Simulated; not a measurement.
LDA, PBE, PBEsol and r²SCAN on SbAs

```
CELL_PARAMETERS angstrom
0.00000 3.27498 3.27498
3.27498 0.00000 3.27498
3.27498 3.27498 0.00000
ATOMIC_POSITIONS crystal
As 0.00000 0.00000 0.00000
Sb 0.25000 0.25000 0.25000
```

Atoms are numbered in the order listed.

The structure comes from a relaxation in the same program, started in the zincblende type, and has space group F-43m. Whether it is a known phase or the ground state wasn't checked.

Spin–orbit coupling is left out, though it moves levels of the heavy atoms by tenths of an eV or more.

One fixed cell is solved with several functionals by full-potential LAPW, scalar-relativistically. A positive pressure means that the functional wants a larger cell.

Sampling and basis: a Γ-centred 9×9×9 k mesh, Fermi–Dirac smearing of 0.05 eV, basis error target 0.25 meV/atom, no spin polarisation.

Q: One of the runs gave P (GPa) = -1.89, lowest level at Γ above −25 eV, from the valence-band top or, without a gap, the Fermi level (eV) = -12.48. Which setting was it?
A. LDA
B. PBE
C. PBEsol
D. r²SCAN

A: C. The full set:
```json
{"setting": "PBE", "P (GPa)": "0.03", "lowest level at Γ above −25 eV, from the valence-band top or, without a gap, the Fermi level (eV)": "-12.50"}
{"setting": "LDA", "P (GPa)": "-2.86", "lowest level at Γ above −25 eV, from the valence-band top or, without a gap, the Fermi level (eV)": "-12.49"}
{"setting": "PBEsol", "P (GPa)": "-1.89", "lowest level at Γ above −25 eV, from the valence-band top or, without a gap, the Fermi level (eV)": "-12.48"}
{"setting": "r²SCAN", "P (GPa)": "-0.87", "lowest level at Γ above −25 eV, from the valence-band top or, without a gap, the Fermi level (eV)": "-13.15"}
```

Timing: 4 timed runs behind this (inputs of 2 atoms) took 27 to 48 s of wall time each, on one thread (processor not recorded). The program was a development build.
